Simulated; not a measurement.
Relaxed sheet of GdTeCl:

```
CELL_PARAMETERS angstrom
4.22334 0.00000 0.00000
-2.11167 3.65752 0.00000
0.00000 0.00000 32.00000
ATOMIC_POSITIONS crystal
Gd 0.00000 0.00000 0.49819
Te 0.33333 0.66667 0.55210
Cl 0.66667 0.33333 0.44971
```

Computed with DFT PBE+U+D3(BJ), scalar-relativistic, plane waves, PAW. Settings: cutoff 420 eV, Γ-centred mesh 9×9×1 on the computed 3-atom cell, Gaussian smearing of 0.02 eV; U_eff Gd 6.00 eV on the f shells (Löwdin-orthogonalised atomic orbitals); collinear spin with starting moments 7.7 0.0 0.0 μB. No periodic images along c.

Atoms relax at each strain; gaps are the least on the k mesh and, where one was run, the band path; stress is positive in compression. Unstrained, the thickness is 3.276 Å; its gap was read on the k mesh alone and doesn't compare with the rows, so it is left out.

Under strain along x (y held):

```csv
strain (%),ΔE (meV/cell),σxx (N/m),σyy (N/m),gap,thickness (Å)
-2,6.6,0.71,0.13,1.32 eV,3.318
+2,6.5,-0.65,-0.15,1.57 eV,3.236
+5,?,?,?,?,?
```

(1) Fill in the missing row.

The state reached may not be the lowest one. Spin-orbit coupling is left out, which matters for the bands of heavy elements. The sheet is a generated trial structure of the 1T type, which may not exist.

Results:

(1) ΔE (meV/cell): 37.6, σxx (N/m): -1.48, σyy (N/m): -0.35, gap: 1.66 eV, thickness (Å): 3.176.

The stresses at ±2 % give C11 = 34 N/m along the strain and C12 = 7 N/m across it. The energy's curvature, (ΔE₊ + ΔE₋)/(ε²·A) with A = 15.45 Å², gives 34 N/m for C11.

Wall-clock times with 3 atoms in the input, where recorded: PBE+U+D3(BJ) cell relaxation, 43 s; PBE+U+D3(BJ) relaxation (3 runs), 2 to 2.8 min each. They ran on 4 threads of Arm Neoverse V1. Launch command: `dft run input.yaml --threads 4 --pin off --max-ram 7168MiB --backend cpu --events-out ev --progress --plain --runs-dir out`. Each time covers all that its run computed. The hosts were shared, and the program was a development build.
